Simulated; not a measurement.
Theory: DFT PBE, scalar-relativistic, plane waves, PAW. All cells share a 420 eV cutoff and Γ-centred k meshes spaced about 0.3 Å⁻¹ or finer (0.25 for metals, 2π included). No spin polarisation.

Relaxed forms of Hf2Pd2Se2Br2O3:

Cell 1.

```
CELL_PARAMETERS angstrom
7.67722 -1.70971 0.00000
7.67722 1.70971 0.00000
-3.99941 0.00000 12.58754
ATOMIC_POSITIONS crystal
Hf 0.94515 0.94515 0.06144
Hf 0.60628 0.60628 0.28309
Pd 0.17921 0.17921 0.50964
Pd 0.32286 0.32286 0.74307
Se 0.92232 0.92232 0.84566
Se 0.78991 0.78991 0.58800
Br 0.58645 0.58645 0.04520
Br 0.24604 0.24604 0.28651
O 0.59701 0.59701 0.42127
O 0.38554 0.38554 0.07302
O 0.03094 0.03094 0.22169
```

Cell 2.

```
CELL_PARAMETERS angstrom
3.75703 -3.97583 0.00000
3.75703 3.97583 0.00000
-0.71158 0.00000 8.60092
ATOMIC_POSITIONS crystal
Hf 0.84148 0.36740 0.68523
Hf 0.36740 0.84148 0.68523
Pd 0.15564 0.15564 0.17251
Pd 0.81759 0.81759 0.28132
Se 0.10703 0.10703 0.88050
Se 0.09017 0.09017 0.44531
Br 0.62418 0.19150 0.18839
Br 0.19150 0.62418 0.18839
O 0.61026 0.61026 0.74962
O 0.09837 0.59638 0.61175
O 0.59638 0.09837 0.61175
```

**Question.** How do gap and energy differ between these forms?

**Answer.** Gaps on the mesh: 0.84 eV for cell 1, none for cell 2. Lowest in energy is cell 1; cell 2 lies 209 meV/atom higher. The lowest form also has the widest gap. Counting Br, O or Se atoms around Hf and Pd (for each partner element, those within 1.25 times its shortest distance or 1.15 times the sum of covalent radii, where it is the nearest in units of that sum or under 1.3; a plus sign parts groups by distance over the sum of covalent radii; a slash parts the counts of unlike sites): cell 1 (Cm, 30.0 Å³/atom) has Hf 6, Pd 2+2/4; cell 2 (Cm, 23.4 Å³/atom) has Hf 5, Pd 3/4+2.

Gaps are read on each cell's k mesh and can be smaller between its points; Kohn–Sham gaps at this level usually fall short of measured ones, and a small gap can close altogether. Weakly bound directions are ill-defined at this level, which has no dispersion term (Cm at 30.0 Å³/atom), and this can change margins and order among such cells. These runs have no spin–orbit coupling, which can matter for Hf. Trial moments fell under 0.15 μB along the way in Cm; another start might hold them. With atoms moved at random, cell 1 came back. Cell 2 had no clear such test and can be a saddle point. Some candidate types were left out of the draw beforehand, so a known form may be missing.

Wall-clock times with 11 atoms in the input, where recorded: PBE single point (2 runs), 15 s each; PBE cell relaxation (2 runs), 22 to 27 s each. They ran on 5 threads of AMD EPYC 9R45 (Zen 5). Launch command: `dft run input.yaml --threads 5 --pin off --max-ram 17920MiB --backend cpu --events-out ev --progress --plain --runs-dir out`. This isn't a like-for-like benchmark. The hosts were shared, so the times are rough. The program was a development build.
